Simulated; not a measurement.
Computed with DFT PBE, scalar-relativistic, plane waves, PAW. All cells share a 420 eV cutoff and Γ-centred k meshes spaced at most about 0.3 Å⁻¹ (about 0.25 or finer for metals, 2π included). No spin polarisation.

All energies are static (0 K, no zero-point motion).

**Question.** Order these relaxed structures of TaC6N by energy, lowest first, with the energy over the lowest of them.
1.

```cif
data_structure
_symmetry_space_group_name_H-M 'P1'
_symmetry_Int_Tables_number 1
_cell_length_a 2.6052
_cell_length_b 2.6053
_cell_length_c 15.7611
_cell_angle_alpha 90.783
_cell_angle_beta 93.423
_cell_angle_gamma 119.921
_cell_volume 92.44
loop_
_atom_site_label
_atom_site_type_symbol
_atom_site_symmetry_multiplicity
_atom_site_Wyckoff_symbol
_atom_site_fract_x
_atom_site_fract_y
_atom_site_fract_z
_atom_site_occupancy
Ta1 Ta 1 a 0.72325 0.89518 0.99458 1
C1 C 1 a 0.63990 0.84546 0.84438 1
C2 C 1 a 0.97543 0.51380 0.84880 1
C3 C 1 a 0.33383 0.61859 0.57397 1
C4 C 1 a 0.00048 0.95194 0.57395 1
C5 C 1 a 0.94421 0.96223 0.29880 1
C6 C 1 a 0.61091 0.29549 0.29882 1
N1 N 1 a 0.10534 0.58397 0.07469 1
```

2.

```cif
data_structure
_symmetry_space_group_name_H-M 'P6mm'
_symmetry_Int_Tables_number 183
_cell_length_a 4.2963
_cell_length_b 4.2963
_cell_length_c 6.6270
_cell_angle_alpha 90.000
_cell_angle_beta 90.000
_cell_angle_gamma 120.000
_cell_volume 105.93
loop_
_atom_site_label
_atom_site_type_symbol
_atom_site_symmetry_multiplicity
_atom_site_Wyckoff_symbol
_atom_site_fract_x
_atom_site_fract_y
_atom_site_fract_z
_atom_site_occupancy
Ta1 Ta 1 a 0.00000 0.00000 0.30856 1
C1 C 6 d 0.66725 0.66725 0.99952 1
N1 N 1 a 0.00000 0.00000 0.56935 1
```

**Answer.** 1 (0 meV/atom), 2 (113 meV/atom). Forms: cell 1 P1; cell 2 P6mm. Counting C or N atoms around Ta (for each partner element, those within 1.25 times its shortest distance or 1.15 times the sum of covalent radii, where it is the nearest in units of that sum or under 1.3; a plus sign parts groups by distance over the sum of covalent radii): cell 1 has Ta 3+1+3; cell 2 has Ta 1+6. Cell 1 and cell 2 both hold C–C nets. Origin: cell 1, invented, then shaken at random and relaxed again; cell 2, invented. The lowest form computed isn't among them: it has space group P-3m1 (No. 164), 12.2 Å³/atom and lies 42 meV/atom below the best shown. Even the lowest of the cells shown lies +0.50 eV/atom against the elements.

Weakly bound directions are ill-defined at this level, which has no dispersion term (P1, P6mm), and this can change margins and order among such cells. Spin–orbit coupling, which can matter for Ta, is left out. Cells relaxed within their symmetry can be saddle points. Some types were kept out of the candidates beforehand, so the set may lack a known form.
